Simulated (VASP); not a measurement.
# BaO in VASP: one cell, several levels of theory, part 2 of 2

VASP 6.6.1, plane waves, PAW. The steps go on from the part before.

### Step 3. r2SCAN

Input file INCAR:

```
ENCUT = 520.000000
SIGMA = 0.010000
EDIFF = 1.00e-07
ALGO = Normal
METAGGA = R2SCAN
PREC = Accurate
IBRION = -1
ISIF = 2
ISMEAR = 0
NBANDS = 15
NELM = 120
NSW = 0
LASPH = .TRUE.
LCHARG = .FALSE.
LWAVE = .FALSE.
LREAL = .FALSE.
```

Input file KPOINTS:

```
KPOINTS created by Atomic Simulation Environment
0
Gamma
8 8 8
0 0 0
```

Input file KPOINTS_OPT:

```
special points
6
Reciprocal
0.0000000000 0.0000000000 0.0000000000 1
0.5000000000 0.0000000000 0.5000000000 1
0.6250000000 0.2500000000 0.6250000000 1
0.3750000000 0.3750000000 0.7500000000 1
0.5000000000 0.5000000000 0.5000000000 1
0.5000000000 0.2500000000 0.7500000000 1
```

Input file POSCAR:

```
Ba O
 1.0000000000000000
     0.0000000000000000    2.7478267818000002    2.7902908235999999
     2.7478267818000002    0.0000000000000000    2.7902908235999999
     2.7478267818000002    2.7478267818000002    0.0000000000000000
 Ba  O
   1   1
Cartesian
  0.0000000000000000  0.0000000000000000  0.0000000000000000
  2.7478267818000002  2.7478267818000002  2.7902908235999999
```

On the command line:

```
> mpirun -np 1 vasp_std
```

Standard output, without the iteration lines:

```text
POSCAR found type information on POSCAR BaO
 POSCAR found :  2 types and       2 ions
 -----------------------------------------------------------------------------
|                                                                             |
|                                                                             |
|     You enforced a specific xc type in the INCAR file but a different       |
|     I HOPE YOU KNOW WHAT YOU ARE DOING!                                     |
|                                                                             |
 -----------------------------------------------------------------------------

 LDA part: xc-table for (None), standard interpolation
 POSCAR, INCAR and KPOINTS ok, starting setup
 FFT: planning ... GRIDC
 FFT: planning ... GRID_SOFT
 FFT: planning ... GRID
 WAVECAR not read
 entering main loop
 Start KPOINTS_OPT (optional k-point list driver)
k-point batch [1-6\6]
```

OSZICAR:

```text
N       E                     dE             d eps       ncg     rms          rms(c)
DAV:   1     0.486035578317E+02    0.48604E+02   -0.80056E+03  1770   0.102E+03
DAV:   2    -0.413332387753E+02   -0.89937E+02   -0.80101E+02  2471   0.207E+02
DAV:   3    -0.452791621294E+02   -0.39459E+01   -0.39201E+01  2324   0.430E+01
DAV:   4    -0.453215368120E+02   -0.42375E-01   -0.42369E-01  2085   0.462E+00
DAV:   5    -0.453222259242E+02   -0.68911E-03   -0.68911E-03  2191   0.496E-01    0.901E+00
DAV:   6    -0.376761154850E+02    0.76461E+01   -0.54160E+00  2022   0.195E+01    0.415E+00
DAV:   7    -0.378145494532E+02   -0.13843E+00   -0.20855E-01  2029   0.396E+00    0.231E+00
DAV:   8    -0.378154601996E+02   -0.91075E-03   -0.12281E-01  1826   0.346E+00    0.463E-01
DAV:   9    -0.378142190681E+02    0.12411E-02   -0.17477E-02  2372   0.987E-01    0.219E-01
DAV:  10    -0.378156629182E+02   -0.14439E-02   -0.77669E-03  1847   0.794E-01    0.271E-01
DAV:  11    -0.378140399783E+02    0.16229E-02   -0.35634E-03  2001   0.456E-01    0.127E-02
DAV:  12    -0.378140391777E+02    0.80058E-06   -0.15993E-04  1897   0.113E-01    0.347E-02
DAV:  13    -0.378140201320E+02    0.19046E-04   -0.21037E-05  2246   0.409E-02    0.548E-03
DAV:  14    -0.378140206913E+02   -0.55930E-06   -0.52424E-06  1911   0.178E-02    0.664E-03
DAV:  15    -0.378140208702E+02   -0.17894E-06   -0.28001E-07  2036   0.446E-03    0.510E-03
DAV:  16    -0.378140208540E+02    0.16187E-07   -0.49050E-08  1011   0.176E-03
   1 F= -.37814021E+02 E0= -.37814021E+02  d E =-.316948E-65
       N       E                     dE             ncg
DAV:   1     0.129935126323E+04   -0.33760E+04      180
DAV:   2     0.748833661046E+03   -0.55052E+03      243
DAV:   3     0.728391508556E+03   -0.20442E+02      251
DAV:   4     0.728110111037E+03   -0.28140E+00      187
DAV:   5     0.728105157434E+03   -0.49536E-02      244
DAV:   6     0.728105104581E+03   -0.52853E-04      201
DAV:   7     0.728105103625E+03   -0.95642E-06      259
DAV:   8     0.728105103608E+03   -0.17076E-07      147
```

Parts of OUTCAR:

```text
k-points           NKPTS =     59   k-points in BZ     NKDIM =     59   number of bands    NBANDS=     15

   NELECT =      16.0000    total number of electrons

   dimension x,y,z NGX =    30 NGY =   30 NGZ =   30
   dimension x,y,z NGXF=    60 NGYF=   60 NGZF=   60

  energy-cutoff  :      520.00
  volume of cell :       42.14
      direct lattice vectors                 reciprocal lattice vectors
     0.000000000  2.747826782  2.790290824    -0.181961979  0.181961979  0.179192791
     2.747826782  0.000000000  2.790290824     0.181961979 -0.181961979  0.179192791
     2.747826782  2.747826782  0.000000000     0.181961979  0.181961979 -0.179192791

 k-points in reciprocal lattice and weights: KPOINTS created by Atomic Simulation Env
   0.00000000  0.00000000  0.00000000       0.002
   0.12500000  0.00000000  0.00000000       0.016
   0.25000000  0.00000000  0.00000000       0.016
   0.37500000  0.00000000  0.00000000       0.016
   0.50000000  0.00000000  0.00000000       0.008
   0.12500000  0.12500000  0.00000000       0.004
   0.25000000  0.12500000  0.00000000       0.016
   0.37500000  0.12500000  0.00000000       0.016
[... 51 more k-points ...]

 E-fermi :   1.8630

 k-point     1 :       0.0000    0.0000    0.0000
  band No.  band energies     occupation
      1     -24.9678      2.00000
      2     -14.2988      2.00000
      3      -9.0380      2.00000
      4      -9.0281      2.00000
      5      -9.0281      2.00000
      6       1.2675      2.00000
      7       1.3412      2.00000
      8       1.3412      2.00000
      9       5.8675      0.00000
     10       6.7562      0.00000
     11       6.8651      0.00000
     12       6.8651      0.00000
     13       9.1858      0.00000
     14       9.4066      0.00000
     15      12.0974      0.00000

 k-point     2 :       0.1250    0.0000    0.0000
  band No.  band energies     occupation
      1     -24.9285      2.00000
      2     -14.4024      2.00000
      3      -9.0798      2.00000
      4      -9.0513      2.00000
      5      -9.0426      2.00000
      6       0.9931      2.00000
      7       1.1048      2.00000
      8       1.1365      2.00000
      9       6.4646      0.00000
     10       6.7204      0.00000
     11       7.0993      0.00000
     12       7.1589      0.00000
     13       9.5948      0.00000
     14       9.8205      0.00000
     15      13.0993      0.00000

 k-point     3 :       0.2500    0.0000    0.0000
  band No.  band energies     occupation
      1     -24.8311      2.00000
      2     -14.6543      2.00000
      3      -9.1819      2.00000
      4      -9.0978      2.00000
      5      -9.0768      2.00000
      6       0.3894      2.00000
      7       0.6784      2.00000
      8       0.6966      2.00000
      9       6.5663      0.00000
     10       7.9157      0.00000
     11       7.9568      0.00000
     12       8.1073      0.00000
     13      10.6189      0.00000
     14      10.8463      0.00000
     15      15.2635      0.00000

 k-point     4 :       0.3750    0.0000    0.0000
  band No.  band energies     occupation
      1     -24.7299      2.00000
      2     -14.9090      2.00000
      3      -9.2756      2.00000
      4      -9.1421      2.00000
      5      -9.1098      2.00000
      6      -0.1095      2.00000
      7       0.3120      2.00000
      8       0.3130      2.00000
      9       6.8356      0.00000
     10       8.9050      0.00000
     11       8.9336      0.00000
     12       9.7376      0.00000
     13      11.9196      0.00000
     14      12.1180      0.00000
     15      16.3615      0.00000

 k-point     5 :       0.5000    0.0000    0.0000
  band No.  band energies     occupation
      1     -24.6868      2.00000
      2     -15.0153      2.00000
      3      -9.3121      2.00000
      4      -9.1600      2.00000
      5      -9.1231      2.00000
      6      -0.2966      2.00000
      7       0.1667      2.00000
      8       0.1726      2.00000
      9       7.0355      0.00000
     10       9.3792      0.00000
     11       9.4136      0.00000
     12      10.4563      0.00000
     13      12.8582      0.00000
     14      13.0176      0.00000
     15      16.0126      0.00000

 k-point     6 :       0.1250    0.1250    0.0000
  band No.  band energies     occupation
      1     -24.9177      2.00000
      2     -14.4079      2.00000
      3      -9.1167      2.00000
      4      -9.1167      2.00000
      5      -9.0378      2.00000
      6       0.6396      2.00000
      7       1.3249      2.00000
      8       1.3250      2.00000
      9       6.1018      0.00000
     10       6.5963      0.00000
     11       7.4980      0.00000
     12       7.4980      0.00000
     13       9.6210      0.00000
     14       9.9229      0.00000
     15      13.3344      0.00000

 k-point     7 :       0.2500    0.1250    0.0000
  band No.  band energies     occupation
      1     -24.8419      2.00000
      2     -14.5670      2.00000
      3      -9.2176      2.00000
      4      -9.1923      2.00000
      5      -9.1341      2.00000
      6       0.2996      2.00000
      7       1.0635      2.00000
      8       1.1315      2.00000
      9       5.8673      0.00000
     10       7.4669      0.00000
     11       8.2669      0.00000
     12       8.3001      0.00000
     13      10.2461      0.00000
     14      10.7307      0.00000
     15      15.0712      0.00000

 k-point     8 :       0.3750    0.1250    0.0000
  band No.  band energies     occupation
      1     -24.7425      2.00000
      2     -14.7906      2.00000
      3      -9.3500      2.00000
      4      -9.2466      2.00000
      5      -9.2260      2.00000
      6       0.1309      2.00000
      7       0.5714      2.00000
      8       0.7240      2.00000
      9       6.2533      0.00000
     10       8.2407      0.00000
     11       9.2150      0.00000
     12       9.6078      0.00000
     13      11.5414      0.00000
     14      11.7122      0.00000
     15      16.4813      0.00000

[... the tables of k-points 9 to 59 left out ...]

  Total        0.8396898      0.8396898      0.3951134      0.0000000      0.0000000      0.0000000
  in kB       31.9279699     31.9279699     15.0236041      0.0000000      0.0000000      0.0000000
  external PRESSURE =      26.2931813 kB  Pullay stress =       0.0000000 kB

 POSITION                                       TOTAL-FORCE (eV/Angst)
 -----------------------------------------------------------------------------------
      0.00000      0.00000      0.00000         0.000000      0.000000      0.000000
      2.74783      2.74783      2.79029         0.000000      0.000000     -0.000000
 -----------------------------------------------------------------------------------
    total drift:                                0.000000      0.000000      0.000000

  FREE ENERGIE OF THE ION-ELECTRON SYSTEM (eV)
  ---------------------------------------------------
  free  energy   TOTEN  =       -37.8140208540 eV

  energy  without entropy=      -37.8140208540  energy(sigma->0) =      -37.81402085
```

Hardware: 1 MPI rank of Intel Xeon Platinum 8488C, shared host.

The levels at the points of KPOINTS_OPT are read from vasprun.xml.

Levels at the named points, in eV from the top of band v (v: the last filled band by count, c: the next):

```
point    v−1      v     c   c+1
    Γ  -0.40  -0.40  4.12  5.01
    X  -0.18   0.00  2.23  6.57
    U  -0.81  -0.15  3.70  6.98
    K  -0.82  -0.26  3.78  7.00
    L  -1.58  -1.57  5.29  7.63
    W  -0.32  -0.23  4.98  5.03
```

The r2SCAN gap is 2.23 eV, direct at X. Pressure: 2.63 GPa; the forces vanish within 0.01 eV/Å.

### Step 4. Results

This closing draws on all 2 parts.

| level | gap (eV) | pressure (GPa) | unnamed code: gap (eV) | unnamed code: pressure (GPa) |
| --- | --- | --- | --- | --- |
| PBE | 1.90 | 3.78 | 1.97 | 2.01 |
| r2SCAN | 2.23 | 2.63 | 2.29 | 0.89 |

What this shows: The gap runs from 1.90 eV (PBE) to 2.23 eV (r2SCAN). Spin-orbit coupling is left out, though the cell holds Ba (Z = 56). The pressure is highest with PBE (3.8 GPa) and lowest with r2SCAN (2.6 GPa), which orders the cells that they would relax to. The two programs agree on the gap within 0.08 eV. The two codes have different PAW datasets and cutoffs.

Wall-clock times with 2 atoms in the input: PBE single point, 49 s; r2SCAN single point, 2.5 min. They ran on one MPI rank of Intel Xeon Platinum 8488C. Each time covers all that its run computed. The machines were shared, so the times are rough.
